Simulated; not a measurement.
This guess for Si₂Sn₅ is about to be relaxed.

```xyz
7
Lattice="4.8577 0.0000 0.0000 0.0000 4.8577 0.0000 0.0000 0.0000 7.8249" Properties=species:S:1:pos:R:3 pbc="T T T"
Si    0.0000    0.0000    0.2070
Si    2.4289    2.4289    5.7370
Sn    2.4289    0.0000    1.7088
Sn    0.0000    2.4289    1.7088
Sn    2.4289    0.0000    6.2184
Sn    0.0000    2.4289    6.2184
Sn    0.0000    0.0000    2.1393
```

The calculation used an electronic-structure code, DFT PBE, scalar-relativistic, plane waves, PAW. Cutoff 420 eV, Gaussian smearing, Γ-centred meshes. Cell and atoms relax first on a coarse mesh, the cell is then made exact in the group found at 0.06 to 0.08 Å, and last on a converged mesh; the steps can't lower the symmetry of their start. No spin polarisation.

A guess keeps its type if space group and coordination stay and the shape of the cell changes little (axis ratios within about 15 %, angles within 6°); the volume may change.

Q: Does this structure survive the relaxation?

A: It doesn't keep its type. The symmetry stays P4mm (No. 99). The volume per atom shrinks by 1.8 %, from 26.4 to 25.9 Å³. The shortest distance goes from 1.93 Å (Si–Sn) to 2.89 Å (Si–Sn). The ratio c/a of the conventional cell changes by a factor of 1.14. Counting neighbours within 15 % of an atom's shortest distance, the start has Si 1/4, Sn 1/2 and the end Si 8, Sn 8/12. In detail, at the end Si on its first site is surrounded by 8 Sn at 2.89–3.01 Å; Si on its second site has 4 Sn at 2.97 Å, 4 Sn at 3.33 Å and 4 Sn at 3.75 Å; Sn on a site of symmetry 2mm is surrounded by 2 Si at 3.01 Å, 6 Sn at 3.26–3.27 Å, 1 Sn at 3.66 Å and 2 Si at 3.75 Å; 2 more sites not described.

```xyz
7
Lattice="4.6205 0.0000 0.0000 0.0000 4.6205 0.0000 0.0000 0.0000 8.4921" Properties=species:S:1:pos:R:3 pbc="T T T"
Si    0.0000    0.0000    8.4222
Si    2.3102    2.3102    4.8148
Sn    2.3102    0.0000    1.8550
Sn    0.0000    2.3102    1.8550
Sn    2.3102    0.0000    6.6867
Sn    0.0000    2.3102    6.6867
Sn    0.0000    0.0000    4.1503
```

The last run used an 8×8×4 mesh (in the run's order of axes) for its 7-atom cell and Gaussian smearing of 0.10 eV. Symmetry constrained the relaxation, so the result can be a saddle point. Another cell of the same search, in I4/mmm, lies 20 meV/atom lower, so this cell isn't the stable form at this level.

In counts of neighbours, a slash parts the counts of unlike sites.

Time and hardware: 4 of the runs behind this (PBE cell relaxation; inputs of 7 atoms) took 2.2 to 9.4 min of wall time each, on one thread of Intel Xeon Platinum 8259CL (Skylake/Cascade Lake). Launch command: `dft run input.yaml --threads 1 --pin off --max-ram 2560MiB --backend cpu --events-out ev --progress --plain --runs-dir out`. The hosts were shared, and the program was a development build.
